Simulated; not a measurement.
The elements of this relaxed trial crystal are hidden behind letters.

```
lattice vectors (Å)
   5.9983    0.0000    0.0000
   0.0000    5.9983    0.0000
   0.0000    0.0000    5.9983
fractional positions
X 0.0000 0.5000 0.2500
X 0.0000 0.5000 0.7500
X 0.2500 0.0000 0.5000
X 0.7500 0.0000 0.5000
X 0.5000 0.7500 0.0000
X 0.5000 0.2500 0.0000
Z 0.0000 0.0000 0.0000
Z 0.5000 0.5000 0.5000
```

The calculation used DFT PBE, scalar-relativistic, plane waves, PAW. Plane waves to 420 eV, a 6×6×6 mesh through Γ for the 8-atom cell and 0.10 eV Gaussian smearing; no spin polarisation.

* Space group: Pm-3n (No. 223)
* Conventional cell: a = 5.998 Å
* Volume per atom: 26.98 Å³
* Density: 7.15 g/cm³
* Formation energy: +0.10 eV/atom
* Gap on the 6×6×6 mesh of the 8-atom cell: 0 eV (a metal)

Energies are uncorrected and count from the elements' standard states at the same level.

Task: X is a d-block element of period 5 and Z is a p-block element of period 5. Which elements are they?

Result: X = Cd, Z = Te, so the formula is Cd3Te, here in the A15 type. Density times volume gives a mean mass of 7.15 × 26.98/1.6605 = 116.2 u per atom, and this set has 116.2 u. Around Cd lie 2 Cd at 3.00 Å, 4 Te at 3.35 Å and 8 Cd at 3.67 Å; around Te lie 12 Cd at 3.35 Å. Other sets within the hints have nearly the same mass, so mass alone doesn't settle it; this one was computed.

Spin–orbit coupling, which can matter for Te, is left out. Symmetry constrained the relaxation, so the result can be a saddle point. Another cell of Cd3Te relaxed alike, in Im-3m, lies 57 meV/atom lower, so this cell isn't the stable form at this level.

Wall times, where recorded: PBE single point (8 atoms), 8.3 s; PBE cell relaxation (3 runs, 4 to 8 atoms), 34 s to 2.2 min each. They ran on one thread of Arm Neoverse V2. Launch command: `dft run input.yaml --threads 1 --pin off --max-ram 2560MiB --backend cpu --events-out ev --progress --plain --runs-dir out`. Each time covers all that its run computed. The hosts were shared, so the times are rough. The program was a development build.
